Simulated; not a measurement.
## What a trial cell of In2Se3 relaxes into

The calculation used an electronic-structure code, DFT PBE, scalar-relativistic, plane waves, PAW. Cutoff 420 eV, Gaussian smearing, Γ-centred meshes. Cell and atoms relax first on a coarse mesh and then on a finer one. In between, the cell is made exact in the group found at 0.06 Å. In metals the finer mesh still leaves noise of several meV/atom or more. The steps can't lower the symmetry of their start. No spin polarisation.

Recipe of this trial structure of In2Se3: random cell by space group and Wyckoff sites (I4mm, No. 107). Its size is a rough estimate.

```cif
data_structure
_symmetry_space_group_name_H-M 'I4mm'
_symmetry_Int_Tables_number 107
_cell_length_a 6.0274
_cell_length_b 6.0274
_cell_length_c 8.1292
_cell_angle_alpha 90.000
_cell_angle_beta 90.000
_cell_angle_gamma 90.000
_cell_volume 295.33
loop_
_atom_site_label
_atom_site_type_symbol
_atom_site_symmetry_multiplicity
_atom_site_Wyckoff_symbol
_atom_site_fract_x
_atom_site_fract_y
_atom_site_fract_z
_atom_site_occupancy
In1 In 2 a 0.00000 0.00000 0.46271 1
In2 In 2 a 0.00000 0.00000 0.70222 1
Se1 Se 4 b 0.00000 0.50000 0.00384 1
Se2 Se 2 a 0.00000 0.00000 0.97837 1
```

The zero of energy is the elements' standard structures at the same level; no fitted shifts are applied.

Question: Describe the relaxed structure.

Answer: The symmetry goes from I4mm (No. 107) to I4/mmm (No. 139). The volume per atom shrinks by 7.7 %, from 29.5 to 27.3 Å³. The shortest distance goes from 1.95 Å (In–In) to 2.74 Å (Se–Se). The energy falls by about 1.6 eV/atom (the start's value is from the coarse mesh). The end is written in a standard setting, so origin, axes and order of atoms can differ from the start's. Conventional cell: a = 5.473 Å, c = 9.101 Å. In has 1 Se at 2.96 Å, 4 Se at 3.17 Å and 1 In at 3.18 Å; Se on a site of symmetry mmm has 2 Se at 2.74 Å and 4 In at 3.17 Å; Se on a site of symmetry 4/mmm has 4 Se at 2.74 Å and 2 In at 2.96 Å.

```
CELL_PARAMETERS angstrom
-2.73666 2.73666 4.55040
2.73666 -2.73666 4.55040
2.73666 2.73666 -4.55040
ATOMIC_POSITIONS crystal
In 0.32514 0.32514 0.00000
In 0.67486 0.67486 0.00000
Se 0.50000 0.00000 0.50000
Se 0.00000 0.50000 0.50000
Se 0.00000 0.00000 0.00000
```

Question: How does it come out in energy, and is it a metal?

Answer: The formation energy is −0.11 eV/atom. The gap on the 10×10×10 mesh of the 5-atom cell is 0 eV (a metal).

A negative formation energy is needed for stability but isn't enough: competing phases decide.

The last run used Gaussian smearing of 0.10 eV. The reference form of Se is held partly by dispersion forces, which this level lacks. Symmetry constrained the relaxation, so the result can be a saddle point.

Wall time of the runs with 5 atoms in the input, where recorded: PBE single point, 5.9 s; PBE cell relaxation (2 runs), 65 s to 4.8 min each. They ran on one thread of Intel Xeon Platinum 8488C (Sapphire Rapids). Launch command: `dft run input.yaml --threads 1 --pin off --max-ram 2560MiB --backend cpu --events-out ev --progress --plain --runs-dir out`. Each time covers all that its run computed. The hosts were shared, so the times are rough. The program was a development build.
